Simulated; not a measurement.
All numbers below come from DFT PBE, scalar-relativistic, plane waves, PAW. Each cell gets a short relaxation within its symmetry: 420 eV, a coarse mesh through Γ, smearing of 0.2 eV, at most 16 steps to 0.08 eV/Å and 0.8 GPa. No spin polarisation. Energies are free energies per atom, good to about 0.1 eV/atom between metallic cells, end volumes are rough, and groups of ends are read at 0.1 Å.

These relaxed cells of TaGeW₆ both derive from the fcc lattice, more or less distorted, and differ in how Ta, Ge and W are arranged on its sites.

Cell 1.

Space group R-3m:H (No. 166). a = 5.832 Å, b = 5.832 Å, c = 13.454 Å, α = 90.00°, β = 90.00°, γ = 120.00°
```csv
atom,site,symmetry,x,y,z
Ta,3b,-3m,0.3333,0.6667,0.1667
Ge,3a,-3m,0.0000,0.0000,0.0000
W,9d,.2/m,0.1667,0.3333,0.8333
W,9e,.2/m,0.1667,0.3333,0.3333
```

Cell 2.

Space group P4/mmm (No. 123). a = 3.889 Å, b = 3.889 Å, c = 8.659 Å, α = 90.00°, β = 90.00°, γ = 90.00°
| atom | site | symmetry | x | y | z |
| --- | --- | --- | --- | --- | --- |
| Ta | 1b | 4/mmm | 0.0000 | 0.0000 | 0.5000 |
| Ge | 1a | 4/mmm | 0.0000 | 0.0000 | 0.0000 |
| W | 1c | 4/mmm | 0.5000 | 0.5000 | 0.0000 |
| W | 1d | 4/mmm | 0.5000 | 0.5000 | 0.5000 |
| W | 4i | 2mm. | 0.5000 | 0.0000 | 0.2395 |

Problem. Which of the two orders is favoured, and by what margin per atom?

Solution. Cell 2 (P4/mmm) is lower; cell 1 (R-3m) lies about 0.14 eV/atom higher. Cell 2, 16.4 Å³/atom: around Ta lie 4 W at 2.75 Å and 8 W at 2.98 Å; Ge has 12 W at 2.75–2.84 Å; W on a site of symmetry 4/mmm has 4 Ge at 2.75 Å and 8 W at 2.84 Å; around W on a second site of symmetry 4/mmm lie 4 Ta at 2.75 Å and 8 W at 2.98 Å; 1 more site not described. Cell 1, 16.5 Å³/atom: Ta has 12 W at 2.80–2.92 Å; Ge is surrounded by 12 W at 2.80–2.92 Å; around W on its first site lie 2 Ge at 2.80 Å, 8 W at 2.80–2.92 Å and 2 Ta at 2.92 Å; W on its second site is surrounded by 2 Ta at 2.80 Å, 8 W at 2.80–2.92 Å and 2 Ge at 2.92 Å. Another cell of the search lies lower still, by about 0.24 eV/atom.

Spin–orbit coupling, which can matter for Ta and W, is left out. Cells relaxed within their symmetry can be saddle points. Other orderings may lie lower.

Cost: of two of the runs behind this (PBE cell relaxation; inputs of 8 atoms), the shorter took 30 s of wall time and the longer 48 s, on one thread of Arm Neoverse V2. Launch command: `dft run input.yaml --threads 1 --pin off --max-ram 2560MiB --backend cpu --events-out ev --progress --plain --runs-dir out`. The hosts were shared with other jobs. The program was a development build.
